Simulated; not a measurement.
Notes on SrRh2

```
Rh Sr
1.0
     0.00000    3.84624    3.84624
     3.84624    0.00000    3.84624
     3.84624    3.84624    0.00000
Rh Sr
4 2
Cartesian
  4.8078 4.8078 4.8078
  4.8078 2.8847 2.8847
  2.8847 2.8847 4.8078
  2.8847 4.8078 2.8847
  0.0000 0.0000 0.0000
  1.9231 1.9231 1.9231
```

The numbers come from plane-wave PAW DFT: PBE, no spin polarisation, 420 eV, 8×8×8 Γ-centred k points, fermi-dirac occupations (width 0.1 eV). Nothing was relaxed.

(1) Is the cell too large or too small?

(2) Is there a gap?

(3) What is the formation energy?

(4) Describe some of the short contacts.

(5) Which element gives electrons and which takes them?

Origin: a known structure type with other elements, at an estimated volume, so it need not be a known compound. Caveats: many states at the Fermi level without spin polarisation, so a magnetic state may lie lower.

Answers

(1) The pressure is 2.8 GPa (compression positive), so with the atoms held at these fractions the cell would first expand.

(2) It is a metal, with about 6.3 states/eV a cell as the mean within 0.25 eV of the Fermi level, mostly Rh d (89 %).

(3) -0.23 eV an atom against the elements' usual phases (free molecules for gases, crystals otherwise, with no correction for O₂ or N₂), so it is bound against them; other compounds may still compete. Relaxing would lower it.

(4) Rh–Rh at 2.72 Å: least valence density 0.34 e/Å³ and ELF 0.27 there. Rh–Sr at 3.19 Å: least valence density 0.14 e/Å³ and ELF 0.11 there. Sr–Sr at 3.33 Å: least valence density 0.06 e/Å³ and ELF 0.02 there. These are pseudo-fields; inside the PAW spheres they differ from the all-electron ones.

(5) Bader charges in e: Sr +1.22, Rh -0.61. In the mean Sr gives up most and Rh takes most.

The run behind this (6 atoms in its input) took 34 s of wall time on one thread (processor not recorded). The program was a development build.
